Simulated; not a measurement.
Theory: DFT PBE, scalar-relativistic, plane waves, PAW. All cells share a 420 eV cutoff and Γ-centred k meshes spaced at most about 0.3 Å⁻¹ (about 0.25 or finer for metals, 2π included). No spin polarisation.

The zero of energy is the elements' standard structures at the same level; no fitted shifts are applied. The references include black phosphorus.

Temperature and zero-point effects are left out. No dispersion correction is applied, so the spacing and binding between layers, chains or molecules are poorly described (BiP Cmcm). Spin–orbit coupling, which can matter for Bi, is left out. In Bi2P C2/m, BiP2 R-3m, BiP4 Im-3m, BiP6 Fm-3m an odd number of electrons in the primitive cell allows no gap without spin; a larger cell or a magnetic state could open one. The reference form of P is held partly by dispersion forces, which this level lacks.

Other known phases may be missing.

Formation energies in the Bi–P system:

```
phase                                   lowest cell reached from  ΔE_f (eV/atom)
   Bi                                                the element           0.000
    P                                                the element          -0.001
 Bi3P                                      Na3As type (P6_3/mmc)           0.320
 Bi2P                                     anti-CuCl2 type (C2/m)           0.177
Bi3P2                                  anti-corundum type (R-3c)           0.283
  BiP                          random cell with space group Ama2           0.080
 BiP2              4-, 6-connected net, elements by coordination           0.216
Bi2P5              4-, 6-connected net, elements by coordination           0.393
 BiP3                                   BiF3 (D0_3) type (Fm-3m)           0.711
 BiP4                                         Hg4Pt type (Im-3m)           1.212
 BiP6  ordered vacancies on the cation sites of rhenium trioxide           0.784
```

The lowest database cell of P (-0.001) lies slightly below the reference, hence the non-zero entry.

Task: Which phases lie on the convex hull?

Result: Only the elements.

Task: Into what does BiP6 decompose, and with what gain?

Result: Into 14.3 % Bi + 85.7 % P by atoms, gaining 0.78 eV/atom.

Task: Into what does BiP decompose, and with what gain?

Result: Into 50.0 % Bi + 50.0 % P by atoms, gaining 80 meV/atom.

Some structure types and database cells were kept out of the candidates from the start, so a known form may be missing.
